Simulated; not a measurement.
Method: DFT PBE, scalar-relativistic, plane waves, PAW. All cells share a 420 eV cutoff and Γ-centred k meshes spaced at most about 0.3 Å⁻¹ (about 0.25 or finer for metals, 2π included). No spin polarisation.

Each guess is relaxed in cell and atoms at zero pressure, on a coarse mesh first where it starts far from rest and then on a converged one. The steps can't lower the symmetry of the start, but it can rise. Energies are static (0 K, no zero-point motion).

Two unrelaxed guesses for AlGa2Sb3:

A.

```
Al Ga Sb
1.0
     4.05986    0.00000    0.00000
    -2.02993    3.51594    0.00000
     0.00000    0.00000   20.03680
Al Ga Sb
2 4 6
Direct
  0.66667 0.33333 0.16679
  0.66667 0.33333 0.83346
  0.66667 0.33333 0.50013
  0.33333 0.66667 0.00013
  0.33333 0.66667 0.33346
  0.33333 0.66667 0.66679
  0.66667 0.33333 0.29157
  0.66667 0.33333 0.62491
  0.66667 0.33333 0.95824
  0.33333 0.66667 0.12491
  0.33333 0.66667 0.45824
  0.33333 0.66667 0.79157
```

B.

```
Al Ga Sb
1.0
    -2.03494    2.03494    8.63351
     2.03494   -2.03494    8.63351
     2.03494    2.03494   -8.63351
Al Ga Sb
1 2 3
Direct
  0.75000 0.25000 0.50000
  0.41667 0.91667 0.50000
  0.08333 0.58333 0.50000
  0.00000 0.00000 0.00000
  0.66667 0.66667 0.00000
  0.33333 0.33333 0.00000
```

Question: Do they relax into the same structure? If not, which is lower?

Answer: No. B ends lower, by 10 meV/atom. A: P3m1 at 23.8 Å³/atom → P3m1 at 30.0 Å³/atom; B: I-4m2 at 23.8 Å³/atom → I-4m2 at 30.0 Å³/atom. Counting Sb atoms around Al and Ga (those within 1.25 times the shortest such distance or 1.15 times the sum of covalent radii, 1.27 where that leaves under three), the end of A and the end of B both have Al 4, Ga 4. End of A. Conventional cell: a = 4.383 Å, c = 21.664 Å. Al on its first site has 4 Sb at 2.69–2.71 Å; around Ga on its first site lie 4 Sb at 2.69–2.70 Å; Sb on its first site has 3 Ga at 2.69 Å and 1 Al at 2.71 Å; 9 more sites not described. End of B. Conventional cell: a = 4.397 Å, c = 18.648 Å. Al has 4 Sb at 2.69 Å; around Ga lie 4 Sb at 2.69 Å; around Sb on a site of symmetry -4m2 lie 4 Ga at 2.69 Å; 1 more site not described.

Ends held by symmetry can be saddle points. Neither end is the lowest form computed: that has Al and Ga ordered on zinc blende sites, space group P3m1 (No. 156) and lies 1 meV/atom below the better end. For metals, differences of a few meV/atom aren't resolved. These runs have no spin–orbit coupling, which can matter for Sb. Some types were kept out of the candidates beforehand, so the set may lack a known form.
